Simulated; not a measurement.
Level of theory: DFT PBE, scalar-relativistic, plane waves, PAW. Settings: cutoff 420 eV, Γ-centred meshes spaced at most about 0.3 Å⁻¹, and about 0.25 Å⁻¹ or finer for metals (2π included), Gaussian smearing. Spin is collinear.

All energies are static (0 K, no zero-point motion).

Task: Order these relaxed structures of Ni₂Cl by energy, lowest first, with the energy over the lowest of them.
A.
(parallel moments up to 0.7 μB)
```xyz
3
Lattice="0.0000 2.8386 2.8386 2.8386 0.0000 2.8386 2.8386 2.8386 0.0000" Properties=species:S:1:pos:R:3 pbc="T T T"
Ni    1.4193    1.4193    1.4193
Ni    2.8386    2.8386    2.8386
Cl    0.0000    0.0000    0.0000
```

B.
(parallel moments up to 0.9 μB)
```xyz
3
Lattice="2.9485 0.0000 0.0000 -1.4743 2.5535 0.0000 0.0000 0.0000 5.8603" Properties=species:S:1:pos:R:3 pbc="T T T"
Ni    0.0000    1.7023    4.0650
Ni    0.0000    1.7023    1.7953
Cl    0.0000    0.0000    0.0000
```

C.
(parallel moments up to 0.7 μB)
```xyz
3
Lattice="4.1119 0.0000 0.0000 -2.0559 3.5610 0.0000 0.0000 0.0000 2.9316" Properties=species:S:1:pos:R:3 pbc="T T T"
Ni    0.0000    2.3740    1.4658
Ni    2.0559    1.1870    1.4658
Cl    0.0000    0.0000    0.0000
```

Result: B (0 meV/atom), A (33 meV/atom), C (163 meV/atom). Forms: B P-6m2; A F-43m; C P6/mmm. Counting Cl atoms around Ni (those within 1.25 times the shortest such distance or 1.15 times the sum of covalent radii; the shortest distance is added where it is long for a bond; a slash parts the counts of unlike sites): B has Ni 3; A has Ni 4/6 from 2.8 Å; C has Ni 6 from 2.8 Å. All come from invented guesses. The lowest form computed isn't among them: it has space group P4/nmm (No. 129), 17.6 Å³/atom and lies 0.40 eV/atom below the best shown. Even the lowest of the cells shown lies +0.57 eV/atom against the elements.

No Hubbard U is applied to the 3d shell of Ni. Another magnetic order may lie lower. Cells relaxed within their symmetry can be saddle points. Some types were kept out of the candidates beforehand, so the set may lack a known form.
